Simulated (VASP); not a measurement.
The system is Ti2C.

```
Ti C
1.0
     4.36212    0.00000    0.00000
    -2.18106    3.77771    0.00000
     0.00000    0.00000    2.66869
Ti C
2 1
Direct
  0.00000 0.00000 0.50000
  0.33333 0.66667 0.00000
  0.66667 0.33333 0.50000
```

The cell was built by a generator and needn't be a form met in nature.

* Program: VASP 6.6.1
* Task: relaxation of cell and atoms
* Functional: PBE
* Potentials or basis: VASP PAW PBE potentials, release 64 (Ti_sv, C)
* Cutoff: 520 eV
* k mesh: 6 × 6 × 8
* Occupations: gaussian, width 0.15 eV
* Spin: no spin polarisation

At the start: pressure -15.0 GPa; volume 14.66 Å³/atom.

Problem. Where does the relaxation end?

Solution. Over 12 steps the energy falls by 769.8 meV/atom and the volume is 12.87 Å³/atom (-12.2 %); space group P-6m2 (No. 187, to 0.05 Å).

The path:
```
step  energy change (eV)  largest force (eV/Å)  pressure (GPa)  volume (Å³)
   1              0.0000                0.0000          -15.02        43.98
   2             -0.9381                0.0000            7.88        35.62
   3             -0.9739                0.0000           16.41        34.10
   4             -1.5554                0.0000           23.20        33.23
   5             -0.7263                0.0000           45.26        30.46
   6             -1.6814                0.0000           29.84        32.56
   7             -2.2751                0.0000            4.55        37.43
   8             -2.2961                0.0000           -4.18        39.50
   9             -2.3007                0.0000           -1.94        38.87
  10             -2.3005                0.0000           -1.49        38.74
  11             -2.3081                0.0000           -0.40        38.65
  12             -2.3095                0.0000            0.35        38.60
```

Final structure:
```
CELL_PARAMETERS angstrom
3.58563 0.00000 0.00000
-1.79282 3.10525 0.00000
0.00000 0.00000 3.46664
ATOMIC_POSITIONS crystal
Ti 0.00000 0.00000 0.50000
Ti 0.33333 0.66667 0.00000
C 0.66667 0.33333 0.50000
```

Cost: the PBE cell relaxation behind this (3 atoms in its input) took 59 s of wall time on 2 MPI ranks of AMD EPYC 9R45 (Zen 5). The command was `mpirun -np 2 vasp_std > vasp.out`. The host was shared with other jobs, which can slow a run.
